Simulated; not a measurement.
input.yaml

```yaml
crystal:
  lattice:
    - [0.0, 2.3998197564, 2.3998197564]
    - [2.3998197564, 0.0, 2.3998197564]
    - [2.3998197564, 2.3998197564, 0.0]
  atoms:
    - { symbol: Ce, position: [0.0, 0.0, 0.0] }
hamiltonian:
  xc: r2scan
  pseudopotentials:
    kind: paw
    paw:
      Ce: "pseudopotentials/Ce.paw"
basis:
  ecutwfc: 500
  fft_grid_basis: typed
kpoints:
  mp_grid: { grid: [15, 15, 15], shift: [0, 0, 0] }
magnetization:
  spin_polarized: false
scf:
  occupations: { method: fermi_dirac, width: 0.1 }
output:
  stress: true
```

and its output:

```
band count auto-derived: 16 (N_el = 12.0; filled up to band 6; 10 by the electrons, moments and atoms)
Engine: dft, x86_64-unknown-linux-gnu
Pseudopotentials: kind: paw
Pseudopotential: Ce, paw, valence charge 12, recommended cutoff 500 eV (meta_gga) 
Functional definition: r2SCAN
  parameter k0 = 0.174
  parameter k1 = 0.065
  parameter a1 = 4.9479
  exchange = r2scan_x(k0 = k0, k1 = k1, a1 = a1)
  correlation = r2scan_c
Crystal: 1 atoms, lattice volume = 27.642 Å³
Basis set: ecut = 500 eV, 725 PW (Γ), exchange–correlation on 100×100×100 points (64 copies of the dense FFT grid, shifted against one another)
Bands: 16, of which v1, the nominal top of the filled ones, is band 6 counted from 1 (5 counted from 0)
Symmetry: 48 space group operations
Space group: Fm-3m (ITA 225), of the structure as read, at distance tolerance 3.0e-5 Å
k-points: 120 of 3375
Non-local potential: Ce, projectors of the file, l = 0: 3, l = 1: 2, l = 2: 2, l = 3: 3
PAW form: soft (Blöchl's): semilocal exchange-correlation on the pseudo side does not see the compensation charge
PAW frozen core: Ce, regenerated for the run's functional (the file was generated under x = pbe(κ = 0.804, μ = 0.2195149727645171), c = pbe(β = 0.06672455060314922))
PAW one-centre angular grid: Ce, 2702 points (default); XC on 160 Gauss nodes
Initial density: superposition of atomic densities (chi_scale 0.1, normalization cell)
Initial wavefunctions: pseudopotential atomic-orbital guess
Functional: x = r2scan, c = r2scan; τ floored in thin density (d = 2e-4 eV/Å³)
SCF iter   1: F=—  HF=-6593.552317 eV  |F-HF|=—  |Δ(HF+E_count)|=         —  Δρ=1.94e-1  dr2=5.99e0  dr2_τ=1.09e-1  ethr=3.10e-3  ⟨swp⟩=4.9  Hψ=9466  notcnv=0  defer=1
SCF iter   2: F=—  HF=-6590.294445 eV  |F-HF|=—  |Δ(HF+E_count)|=    3.26e0  Δρ=9.77e-2  dr2=1.29e0  dr2_τ=2.01e-1  ethr=3.10e-3  ⟨swp⟩=3.7  Hψ=5786  notcnv=0  defer=167
SCF iter   3: F=—  HF=-6589.857459 eV  |F-HF|=—  |Δ(HF+E_count)|=   4.37e-1  Δρ=1.21e-2  dr2=1.14e-2  dr2_τ=6.55e-3  ethr=3.10e-3  ⟨swp⟩=4.2  Hψ=5106  notcnv=0  defer=161
SCF iter   4: F=—  HF=-6589.869239 eV  |F-HF|=—  |Δ(HF+E_count)|=   1.18e-2  Δρ=8.53e-3  dr2=2.07e-2  dr2_τ=5.78e-4  ethr=9.49e-5  ⟨swp⟩=2.7  Hψ=4292  notcnv=0  defer=96
SCF iter   5: F=—  HF=-6589.747783 eV  |F-HF|=—  |Δ(HF+E_count)|=   1.21e-1  Δρ=3.23e-3  dr2=2.97e-3  dr2_τ=2.90e-5  ethr=9.49e-5  ⟨swp⟩=2.0  Hψ=3723  notcnv=0  defer=96
SCF iter   6: F=—  HF=-6589.709179 eV  |F-HF|=—  |Δ(HF+E_count)|=         —  Δρ=4.83e-3  dr2=1.87e-3  dr2_τ=2.86e-4  ethr=2.48e-5  ⟨swp⟩=2.1  Hψ=3862  notcnv=0  defer=84
Mixer restart at iter 6: flushing history
iteration 6: the lowest order of the open f orbitals that was found in this iteration's bands is taken; no other order was found there
SCF iter   7: F=—  HF=-6589.718829 eV  |F-HF|=—  |Δ(HF+E_count)|=   9.65e-3  Δρ=1.49e-3  dr2=2.54e-4  dr2_τ=9.45e-5  ethr=1.56e-5  ⟨swp⟩=2.1  Hψ=3755  notcnv=0  defer=78
SCF iter   8: F=—  HF=-6589.714610 eV  |F-HF|=—  |Δ(HF+E_count)|=         —  Δρ=9.05e-4  dr2=1.26e-4  dr2_τ=3.15e-5  ethr=2.11e-6  ⟨swp⟩=2.0  Hψ=3552  notcnv=0  defer=77
Mixer restart at iter 8: flushing history
SCF iter   9: F=—  HF=-6589.712195 eV  |F-HF|=—  |Δ(HF+E_count)|=   2.41e-3  Δρ=5.31e-4  dr2=2.81e-5  dr2_τ=2.49e-5  ethr=1.05e-6  ⟨swp⟩=2.0  Hψ=3496  notcnv=0  defer=76
SCF iter  10: F=—  HF=-6589.711139 eV  |F-HF|=—  |Δ(HF+E_count)|=   1.06e-3  Δρ=4.71e-4  dr2=5.93e-5  dr2_τ=6.66e-8  ethr=2.34e-7  ⟨swp⟩=2.1  Hψ=3501  notcnv=0  defer=75
SCF iter  11: F=—  HF=-6589.710598 eV  |F-HF|=—  |Δ(HF+E_count)|=   5.41e-4  Δρ=6.67e-6  dr2=4.26e-9  dr2_τ=8.25e-10  ethr=8.33e-10  ⟨swp⟩=8.2  Hψ=13381  notcnv=0
SCF iter  12: F=-6589.710598 eV  HF=-6589.710598 eV  |F-HF|=2.48e-10  |Δ(HF+E_count)|=   3.79e-9  Δρ=1.62e-6  dr2=2.96e-10  dr2_τ=1.78e-10  ethr=3.55e-11  ⟨swp⟩=2.4  Hψ=6516  notcnv=0
SCF 1 converged in 12 iterations: F = -6589.710598 eV  dr2 = 2.96e-10
SCF converged after 12 iterations
Free energy (F): -6589.710598 eV
Harris-Foulkes:  -6589.710598 eV  (|F-HF|=2.48e-10)
Internal energy: -6589.633613 eV  (E = F + TS)
E sigma→0 (E₀):  -6589.672106 eV
Entropy (-TS):   -0.076985 eV (-76.985 meV/atom)
Fermi energy:    15.742969 eV
--- Per-component energies (eV) ---
  E_band       = 4.994485
  E_kinetic    = 375.014961
  E_local      = -318.937557  (includes V_loc(G=0)·N_el)
  E_nonlocal   = -46.533561
  E_hartree    = 106.726218
  E_xc         = -220.367424
  E_vxc        = -279.911858  (∫ρ·V_xc dr)
  E_paw        = -5495.238421  (= ΣΔE_a)
  E_vpaw       = 46.755717  (= ΣTr[D̂ρ^β])
  E_aug_tail   = 0.000000  (compensation charges beyond the density's cutoff)
  E_vtau       = 15.154106  (kinetic-family band-sum trace: ∫τ·v_τ [+ j·A + Jᵃ·Aᵃ] dr)
  E_ewald      = -990.380206
  E_core_change = 0.082377  (= ΣΔE_core)
  E_smearing   = -0.076985  (= −TS)
  E_closure    = 0.000000  (closes the sum)
  Σ components = -6589.710598   (vs F -6589.710598, Δ=0.00e0)
--- Stress (GPa, compression-positive) ---
       -2.684753       0.000000       0.000000
        0.000000      -2.684753       0.000000
       -0.000000       0.000000      -2.684753
  P = ⅓ Tr σ = -2.6848 GPa (-26.848 kbar)
--- Band table (eV; the first three rows and the last of 120) ---
  k-point 0: bands = ["-20.3168", "-1.2268", "-1.2268", "-1.2268", "12.7014", "15.4962", "16.1733", "16.1733", "16.1733", "17.0358", "17.0358", "17.0358", "17.5261", "17.5261", "17.5261", "20.8653"]
  k-point 1: bands = ["-20.2969", "-1.3634", "-1.2416", "-1.2416", "12.8984", "15.4434", "16.1555", "16.1806", "16.1806", "16.9136", "16.9136", "17.0367", "17.5092", "17.7219", "17.7219", "20.7810"]
  k-point 2: bands = ["-20.2401", "-1.7345", "-1.2831", "-1.2831", "13.4027", "15.3416", "16.1036", "16.2030", "16.2030", "16.7455", "16.7455", "17.0394", "17.4954", "18.0511", "18.0511", "20.6340"]
  k-point 119: bands = ["-19.6649", "-3.0511", "-2.9361", "-2.2147", "14.4154", "15.6954", "15.9606", "16.1666", "16.5170", "16.5499", "16.5911", "16.7948", "17.2088", "17.6839", "20.1326", "24.1512"]
```

With an open f shell the SCF can settle in more than one state.

Run time: the r2SCAN equation of state behind this took 4.2 s (wall time) on 4 threads (processor not recorded). The program was a development build.
